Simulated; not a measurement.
Computed with DFT PBE, scalar-relativistic, plane waves, PAW. Settings of the last relaxation (8-atom cell): 420 eV, 12×12×2 k points, Gaussian smearing of 0.02 eV, no spin polarisation.

Energies over the elements count from the elements' standard structures at the same level, with no fitted energy shifts.

Question: Give a relaxed trial structure of a trigonal semiconductor with formula Zn₃CdSe₄, with a gap near 0.8 eV, a formation energy near −0.67 eV/atom and a density near 5.18 g/cm³, in a cell of 8 atoms.

Answer: Zn₃CdSe₄, space group P3m1 (No. 156). Around Zn on its first site lie 4 Se at 2.49–2.51 Å; around Zn on its second site lie 4 Se at 2.49–2.51 Å; Cd has 4 Se at 2.62–2.67 Å; Se on its first site has 3 Zn at 2.51 Å and 1 Cd at 2.67 Å; 4 more sites not described.

```xyz
8
Lattice="4.1205 0.0000 0.0000 -2.0603 3.5685 0.0000 0.0000 0.0000 13.6240" Properties=species:S:1:pos:R:3 pbc="T T T"
Zn    2.0603    1.1895   10.2229
Zn    0.0000    2.3790    6.9317
Zn    0.0000    2.3790   13.5057
Cd    2.0603    1.1895    3.4594
Se    2.0603    1.1895    6.1278
Se    2.0603    1.1895   12.7107
Se    0.0000    2.3790    2.3601
Se    0.0000    2.3790    9.4192
```

* Volume per atom: 25.04 Å³
* Density: 5.18 g/cm³
* Energy over the elements: −0.672 eV/atom
* Gap on the 12×12×2 mesh of the 8-atom cell: 0.78 eV

It was reached by relaxing an invented guess, and it needn't be the stable form of this composition. The answer needn't be unique; the calculation gave this one.

Kohn–Sham gaps at this level usually fall short of measured ones. The reference form of Se is held partly by dispersion forces, which this level lacks. A structure relaxed within its symmetry needn't be a true minimum. Another cell of Zn3CdSe4 relaxed alike, in I-42m, lies 15 meV/atom lower, so this cell isn't the stable form at this level.

Wall-clock times with 8 atoms in the input, where recorded: PBE single point, 12 s; PBE cell relaxation (3 runs), 69 s to 4.3 min each. They ran on one thread of Arm Neoverse V2. Launch command: `dft run input.yaml --threads 1 --pin off --max-ram 2560MiB --backend cpu --events-out ev --progress --plain --runs-dir out`. Each time covers all that its run computed. The hosts were shared with other jobs. The program was a development build.
